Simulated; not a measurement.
**Structure search: one In3Sb2As candidate**

Theory: DFT PBE, scalar-relativistic, plane waves, PAW. Cutoff 420 eV, Gaussian smearing, Γ-centred meshes. Cell and atoms relax first on a coarse mesh, the cell is then made exact in the group found at 0.06 to 0.08 Å, and last on a converged mesh; the steps can't lower the symmetry of their start. No spin polarisation.

A trial structure of In3Sb2As was built thus: random cell by space group and Wyckoff sites (P6/mmm, No. 191). The dimensions are guesses.

Space group P6/mmm (No. 191). a = 5.503 Å, b = 5.503 Å, c = 6.619 Å, α = 90.00°, β = 90.00°, γ = 120.00°
```
atom  site  symmetry       x       y       z
  In    2d      -6m2  0.3333  0.6667  0.5000
  In    1a     6/mmm  0.0000  0.0000  0.0000
  Sb    2c      -6m2  0.3333  0.6667  0.0000
  As    1b     6/mmm  0.0000  0.0000  0.5000
```

The zero of energy is the elements' standard structures at the same level; no fitted shifts are applied.

Problem. Which structure results?

Solution. The symmetry stays P6/mmm (No. 191). The volume per atom shrinks by 7.4 %, from 28.9 to 26.8 Å³. The shortest distance goes from 3.18 Å (In–As, In–Sb and In–In) to 3.05 Å (In–As and In–Sb). Conventional cell: a = 5.512 Å, c = 6.107 Å. In on a site of symmetry -6m2 has 2 Sb at 3.05 Å, 3 As at 3.18 Å and 3 In at 3.18 Å; In on a site of symmetry 6/mmm has 2 As at 3.05 Å and 6 Sb at 3.18 Å; Sb is surrounded by 5 In at 3.05–3.18 Å and 3 Sb at 3.18 Å; As is surrounded by 8 In at 3.05–3.18 Å.

```xyz
6
Lattice="5.5117 0.0000 0.0000 -2.7559 4.7733 0.0000 0.0000 0.0000 6.1070" Properties=species:S:1:pos:R:3 pbc="T T T"
In    0.0000    3.1822    3.0535
In    2.7559    1.5911    3.0535
In    0.0000    0.0000    0.0000
Sb    0.0000    3.1822    0.0000
Sb    2.7559    1.5911    0.0000
As    0.0000    0.0000    3.0535
```

Problem. How does it come out in energy, and is it a metal?

Solution.

- Energy over the elements: +0.04 eV/atom
- Gap on the 6×6×6 mesh of the 6-atom cell: 0 eV (a metal)

A positive value: parting into the elements would lower its energy.

The last run used Gaussian smearing of 0.10 eV. Spin–orbit coupling, which can matter for Sb, is left out. The reference form of As is held partly by dispersion forces, which this level lacks. A structure relaxed within its symmetry needn't be a true minimum. Another cell of the same search, in P1, lies 65 meV/atom lower, so this cell isn't the stable form at this level.

Timing: 3 of the runs behind this (PBE cell relaxation; inputs of 6 atoms) took 26 s to 2.9 min of wall time each, on 1 to 4 threads of Arm Neoverse V1. Launch command of the longest: `dft run input.yaml --threads 4 --pin off --max-ram 10240MiB --backend cpu --events-out ev --progress --plain --runs-dir out`. The hosts were shared, and the program was a development build.
